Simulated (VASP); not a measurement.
**VASP 6.6.1 run: ScBi**

INCAR

```
NSW = 40
LCHARG = .FALSE.
SIGMA = 0.02
ISMEAR = -1
ISIF = 3
NBANDS = 20
PREC = Accurate
IBRION = 2
LASPH = .TRUE.
LREAL = .FALSE.
ENCUT = 600
LWAVE = .FALSE.
EDIFFG = -5E-3
GGA = PE
NELM = 55
EDIFF = 1E-7
```

KPOINTS

```
KPOINTS created by Atomic Simulation Environment
0
Monkhorst-Pack
6 6 6
0 0 0
```

POSCAR

```
Sc Bi
 1.0000000000000000
     0.0000000000000000    3.3390420000000001    3.3390420000000001
     3.3390420000000001    0.0000000000000000    3.3390420000000001
     3.3390420000000001    3.3390420000000001    0.0000000000000000
 Sc  Bi
   1   1
Cartesian
  0.0000000000000000  0.0000000000000000  0.0000000000000000
  3.3390420000000001  3.3390420000000001  3.3390420000000001
```

The recommended PBE PAW datasets give the neutral cell 26 valence electrons.

Command

```
mpirun -np 1 vasp_std
```

OSZICAR

```
N       E                     dE             d eps       ncg     rms          rms(c)
DAV:   1     0.270636072886E+03    0.27064E+03   -0.13602E+04  1128   0.152E+03
DAV:   2     0.679742169598E+01   -0.26384E+03   -0.26035E+03  1120   0.445E+02
DAV:   3    -0.121291077241E+02   -0.18927E+02   -0.18576E+02  1392   0.134E+02
DAV:   4    -0.130101230351E+02   -0.88102E+00   -0.87869E+00  1528   0.308E+01
DAV:   5    -0.130500405555E+02   -0.39918E-01   -0.39916E-01  1652   0.700E+00    0.617E+00
DAV:   6    -0.107710003458E+02    0.22790E+01   -0.44086E+00  1504   0.184E+01    0.154E+00
DAV:   7    -0.107599979576E+02    0.11002E-01   -0.22385E-01  1484   0.489E+00    0.893E-01
DAV:   8    -0.107585538045E+02    0.14442E-02   -0.62568E-02  1540   0.265E+00    0.428E-01
DAV:   9    -0.107580488925E+02    0.50491E-03   -0.24639E-02  1484   0.199E+00    0.290E-01
DAV:  10    -0.107562477961E+02    0.18011E-02   -0.95993E-03  1488   0.102E+00    0.117E-01
...
  15 F= -.11492875E+02 E0= -.11492376E+02  d E =-.175354E-03
       N       E                     dE             d eps       ncg     rms          rms(c)
DAV:   1    -0.114942163932E+02   -0.13417E-02   -0.33329E-02  1124   0.262E+00    0.219E-01
DAV:   2    -0.114930954401E+02    0.11210E-02   -0.23615E-03  1372   0.763E-01    0.656E-02
DAV:   3    -0.114929361445E+02    0.15930E-03   -0.41809E-04  1284   0.235E-01    0.239E-02
DAV:   4    -0.114929203978E+02    0.15747E-04   -0.62600E-05  1616   0.986E-02    0.905E-03
DAV:   5    -0.114929165882E+02    0.38096E-05   -0.62607E-06  1564   0.257E-02    0.207E-03
DAV:   6    -0.114929161112E+02    0.47702E-06   -0.62650E-07  1396   0.870E-03    0.111E-03
DAV:   7    -0.114929160497E+02    0.61489E-07   -0.61067E-08   636   0.403E-03
  16 F= -.11492916E+02 E0= -.11492417E+02  d E =-.216661E-03
```

From OUTCAR

```
k-points           NKPTS =     28   k-points in BZ     NKDIM =     28   number of bands    NBANDS=     20

   NELECT =      26.0000    total number of electrons

   dimension x,y,z NGX =    40 NGY =   40 NGZ =   40
   dimension x,y,z NGXF=    80 NGYF=   80 NGZF=   80

  energy-cutoff  :      600.00
  volume of cell :       54.92
      direct lattice vectors                 reciprocal lattice vectors
    -0.000000000  3.016895878  3.016895878    -0.165733264  0.165733264  0.165733264
     3.016895878 -0.000000000  3.016895878     0.165733264 -0.165733264  0.165733264
     3.016895878  3.016895878 -0.000000000     0.165733264  0.165733264 -0.165733264

 k-points in reciprocal lattice and weights: KPOINTS created by Atomic Simulation Env
   0.08333333  0.08333333  0.08333333       0.009
   0.25000000  0.08333333  0.08333333       0.028
   0.41666667  0.08333333  0.08333333       0.028
  -0.41666667  0.08333333  0.08333333       0.028
  -0.25000000  0.08333333  0.08333333       0.028
  -0.08333333  0.08333333  0.08333333       0.028
   0.25000000  0.25000000  0.08333333       0.028
   0.41666667  0.25000000  0.08333333       0.056
   ...

 E-fermi :   6.0532

 k-point     1 :       0.0833    0.0833    0.0833
  band No.  band energies     occupation
      1     -44.1608      2.00000
      2     -22.7807      2.00000
      3     -22.7793      2.00000
      4     -22.7793      2.00000
      5     -16.0876      2.00000
      6     -16.0876      2.00000
      7     -16.0355      2.00000
      8     -16.0349      2.00000
      9     -16.0349      2.00000
     10      -5.4950      2.00000
     11       6.0405      1.30704
     12       6.3706      0.00000
     13       6.3706      0.00000
     14       6.8726      0.00000
     15       6.8726      0.00000
     16       7.2263      0.00000
     17       7.9919      0.00000
     18       7.9919      0.00000
     19      10.0054      0.00000
     20      12.9183      0.00000

 k-point     2 :       0.2500    0.0833    0.0833
  band No.  band energies     occupation
      1     -44.1603      2.00000
      2     -22.7902      2.00000
      3     -22.7831      2.00000
      4     -22.7821      2.00000
      5     -16.0828      2.00000
      6     -16.0778      2.00000
      7     -16.0337      2.00000
      8     -16.0310      2.00000
      9     -16.0282      2.00000
     10      -5.1779      2.00000
     11       4.1960      2.00000
     12       5.3834      2.00000
     13       5.4072      2.00000
     14       6.9586      0.00000
     15       7.1994      0.00000
     16       7.4774      0.00000
     17       8.4219      0.00000
     18       9.6182      0.00000
     19      11.3365      0.00000
     20      13.0429      0.00000

 k-point     3 :       0.4167    0.0833    0.0833
  band No.  band energies     occupation
      1     -44.1595      2.00000
      2     -22.8040      2.00000
      3     -22.7883      2.00000
      4     -22.7878      2.00000
      5     -16.0727      2.00000
      6     -16.0671      2.00000
      7     -16.0290      2.00000
      8     -16.0226      2.00000
      9     -16.0211      2.00000
     10      -4.5817      2.00000
     11       2.2509      2.00000
     12       4.5770      2.00000
     13       4.6457      2.00000
     14       7.3709      0.00000
     15       7.4542      0.00000
     16       7.6998      0.00000
     17       9.4346      0.00000
     18      10.4356      0.00000
     19      10.8886      0.00000
     20      12.5325      0.00000

 ...

  Total       -0.0013100     -0.0013100     -0.0013100      0.0000000      0.0000000      0.0000000
  in kB       -0.0382173     -0.0382173     -0.0382173      0.0000000      0.0000000      0.0000000
  external PRESSURE =      -0.0382173 kB  Pullay stress =       0.0000000 kB

 POSITION                                       TOTAL-FORCE (eV/Angst)
 -----------------------------------------------------------------------------------
      0.00000     -0.00000      0.00000        -0.000000     -0.000000     -0.000000
      3.01690      3.01690      3.01690         0.000000      0.000000      0.000000
 -----------------------------------------------------------------------------------
    total drift:                                0.000000     -0.000000      0.000000

  FREE ENERGIE OF THE ION-ELECTRON SYSTEM (eV)
  ---------------------------------------------------
  free  energy   TOTEN  =       -11.4929160497 eV

  energy  without entropy=      -11.4919180538  energy(sigma->0) =      -11.49241705
```

```csv
ionic step,ΔE (meV/atom),volume (Å³),largest force (eV/Å),pressure (GPa),electronic steps
1,0.0,74.46,0.000,-9.25,16
2,-365.6,53.61,0.000,1.45,12
3,-368.6,54.86,0.000,0.06,10
4,-368.4,55.21,0.000,-0.31,9
5,-368.4,55.20,0.000,-0.30,6
6,-368.5,55.17,0.000,-0.27,7
7,-368.5,55.17,0.000,-0.27,2
10,-368.5,55.16,0.000,-0.26,6
11,-368.5,55.15,0.000,-0.24,6
12,-368.5,55.13,0.000,-0.22,7
13,-368.5,55.08,0.000,-0.17,7
14,-368.6,54.99,0.000,-0.07,7
15,-368.5,54.80,0.000,0.12,7
16,-368.6,54.92,0.000,0.00,7
```

It converged. Results: relaxed cell vector lengths 4.267, 4.267, 4.267 Å; relaxed cell volume 54.92 Å³.

The shifted mesh misses Γ, so a band edge there is missed. The volume moved far on the plane waves of the start cell, so a restart from CONTCAR is due.

On sound settings the PBE relaxation ends at 54.97 Å³.

The run took about 8.9 min on one core of a shared host (Intel Xeon Platinum 8488C) and held 0.28 GiB at most.
